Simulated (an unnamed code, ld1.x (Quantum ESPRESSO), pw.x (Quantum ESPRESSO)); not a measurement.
Equation-of-state test of one PAW potential (manganese)

Mn (Z = 25), PAW, made with ld1.x (Quantum ESPRESSO) 7.5 (PBE, scalar-relativistic). Core [Ne], reference 3s2 3p6 3d5 4s2 4p0. Waves: 3s (bound): rcut 1.15, rcutus 1.35 bohr; 4s (bound): rcut 1.15, rcutus 1.35 bohr; 3p (bound): rcut 1.25, rcutus 1.30 bohr; 4p (bound, empty): rcut 1.25, rcutus 1.30 bohr; 3d (bound): rcut 1.70, rcutus 2.05 bohr; 3d channel at -0.15 Ry: rcut 1.70, rcutus 2.05 bohr. Local part: all-electron potential smoothed inside 1.15 bohr (lloc = -2). Core correction: none. Augmentation charge: GAUSS, radius 1.05 bohr.

Atomic tests: configuration tests: 1 of 7 tests not solved or not reliable; lowest eigenvalue of the overlap operator: -0.06 (s channel); it is negative, so in a basis up to 400 Ry S is not positive definite.

Crystal test: diamond Mn in pw.x 7.5, no spin, 9³ k-points, Fermi–Dirac smearing 0.01 Ry, cutoffs 110/880 Ry. The lattice is a test structure that the element need not adopt, and mesh and smearing are coarse. Spin polarisation and strong correlation are left out, which matters for this element.

pw.x input:

```
&control
  calculation='scf', prefix='x', pseudo_dir='./', outdir='./tmp', tstress=.true., disk_io='low'
/
&system
  ibrav=0, nat=2, ntyp=1, ecutwfc=110, ecutrho=880, nbnd=24,
  occupations='smearing', smearing='fd', degauss=0.01
/
&electrons
  conv_thr=1e-09, mixing_beta=0.4, electron_maxstep=70
/
ATOMIC_SPECIES
Mn 1.0 Mn.UPF
CELL_PARAMETERS angstrom
  0.00000000 2.47647261 2.47647261
  2.47647261 0.00000000 2.47647261
  2.47647261 2.47647261 0.00000000
ATOMIC_POSITIONS crystal
Mn 0.0000 0.0000 0.0000
Mn 0.2500 0.2500 0.2500
K_POINTS automatic
9 9 9 0 0 0
```

```bash
pw.x < Mn.scf.in > Mn.scf.out
```

Question: How does the run end?

Answer: Failed (cdiaghg: S matrix not positive definite). The atomic test gives a lowest overlap eigenvalue of -0.06 in the s channel. The ghost test of this file was not conclusive. Its overlap operator is not positive definite. Atomic configuration tests: 1 of 7 tests not solved or not reliable. The log shows:

```
     unit-cell volume          =     204.9874 (a.u.)^3
     number of electrons       =        30.00
     number of Kohn-Sham states=           24
     kinetic-energy cutoff     =     110.0000  Ry
     charge density cutoff     =     880.0000  Ry
     scf convergence threshold =      1.0E-09
     Exchange-correlation= SLA  PW   PBX  PBC
     number of k points=    35  Fermi-Dirac smearing, width (Ry)=  0.0100
     iteration #  1     ecut=   110.00 Ry     beta= 0.40
     total energy              =    -572.96728584 Ry
     estimated scf accuracy    <       0.13422780 Ry
     iteration #  2     ecut=   110.00 Ry     beta= 0.40
     negative rho (up, down):  6.614E-02 0.000E+00
     total energy              =    -574.73838491 Ry
     estimated scf accuracy    <       4.25389304 Ry
     iteration #  3     ecut=   110.00 Ry     beta= 0.40
     negative rho (up, down):  3.043E-01 0.000E+00
     total energy              =    -573.79162920 Ry
     estimated scf accuracy    <       7.40708828 Ry
     iteration #  4     ecut=   110.00 Ry     beta= 0.40
     negative rho (up, down):  5.410E-01 0.000E+00
     total energy              =    -574.46448504 Ry
     estimated scf accuracy    <       4.80139203 Ry
     [... 53 iterations left out ...]
     iteration # 58     ecut=   110.00 Ry     beta= 0.40
     negative rho (up, down):  3.731E-01 0.000E+00
     total energy              =    -573.22290811 Ry
     estimated scf accuracy    <       0.00003532 Ry
     iteration # 59     ecut=   110.00 Ry     beta= 0.40
     negative rho (up, down):  3.726E-01 0.000E+00
     total energy              =    -573.22326887 Ry
     estimated scf accuracy    <       0.00000471 Ry
     iteration # 60     ecut=   110.00 Ry     beta= 0.40
     negative rho (up, down):  3.726E-01 0.000E+00
     total energy              =    -573.22316921 Ry
     estimated scf accuracy    <       0.00000033 Ry
     iteration # 61     ecut=   110.00 Ry     beta= 0.40
     Error in routine cdiaghg (71):
     S matrix not positive definite
```
